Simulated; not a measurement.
CuInTe₂ as one 4-atom ordering (P-4m2) on the zincblende lattice, relaxed with r2SCAN, was run in a PAW code under altered settings. All numbers are computed, without spin polarisation but where a row says otherwise.

```yaml
crystal:
  lattice:
    - [4.41932, 0.00000, 0.00000]
    - [0.00000, 4.41932, 0.00000]
    - [0.00000, 0.00000, 6.22243]
  atoms:
    - { symbol: Cu, position: [0.00000, 0.00000, 0.00000] }
    - { symbol: Te, position: [0.00000, 0.50000, 0.21765] }
    - { symbol: In, position: [0.50000, 0.50000, 0.50000] }
    - { symbol: Te, position: [0.50000, 0.00000, 0.78235] }
```

The base run's other keys:
```yaml
kpoints:
  mp_grid: { grid: [4, 4, 2] }
hamiltonian:
  xc: hse06
scf:
  occupations: { method: fermi_dirac, width: 0.02 }
  n_extra_bands: 5
```

It takes 26 iterations with 2405 plane waves at 420 eV and 12 k points, and leaves a mean stress of +0.30 GPa. The gap over this mesh is 0.832 eV. It ran on 4 threads of Arm Neoverse V1 (shared host).

Outcomes, with energy and stress as changes against the base:
```tsv
setting	outcome	ΔF (meV/atom)	Δ mean stress (GPa)	gap on the mesh (eV)	iterations	wall time
PBE hybrid, exx coeff 0.35, omega 0.5 1/Å	converged	–	+0.4	0.646	31	34 s
PBE hybrid, exx coeff 0.3, omega 0.3 1/Å	converged	–	0.0	0.823	26	33 s
scf.occupations: gaussian 0.001	converged	0.0	0.0	0.832	35	37 s
hamiltonian.dispersion: d2	refused	–	–	–	–	0.01 s
```
A dash marks a value that wasn't obtained or can't be compared. Stress is positive in compression. The base took 32 s. The base's mesh is coarse for a hybrid, so its own values aren't converged.

- PBE hybrid, exx coeff 0.35, omega 0.5 1/Å. That is 35 % exact exchange, screened with ω = 0.5 1/Å, against HSE06's 25 % screened at 0.208 1/Å. The mean stress moves by +0.4 GPa and the gap on the mesh by -0.186 eV (to 0.646). Totals of different functionals aren't comparable.
- PBE hybrid, exx coeff 0.3, omega 0.3 1/Å. That is 30 % exact exchange, screened with ω = 0.3 1/Å, against HSE06's 25 % screened at 0.208 1/Å. The mean stress moves by 0.0 GPa and the gap on the mesh by -0.009 eV (to 0.823). Totals of different functionals aren't comparable.
- hamiltonian.dispersion: d2. The program doesn't start. Error: YAML parse error: line 15 column 15: hamiltonian.dispersion: `d2` is not `none`, `rvv10`, `d3bj`, `d3bjatm`, `d4` or a map `{method: …, s8: …, a1: …, a2_bohr: …}` (numbers without units, a2 in bohr) or `{method: …, functional: …}`

Within 1 meV an atom, 0.1 GPa and 0.005 eV of the base stay: scf.occupations: gaussian 0.001.

No spin-orbit coupling is included; it can move band edges with weight on the heavy atoms by tenths of an eV.

The program warns that its thresholds are loose for a hybrid's stress.

The meshes of the hybrids are coarse, so their gaps aren't converged to the digits shown.
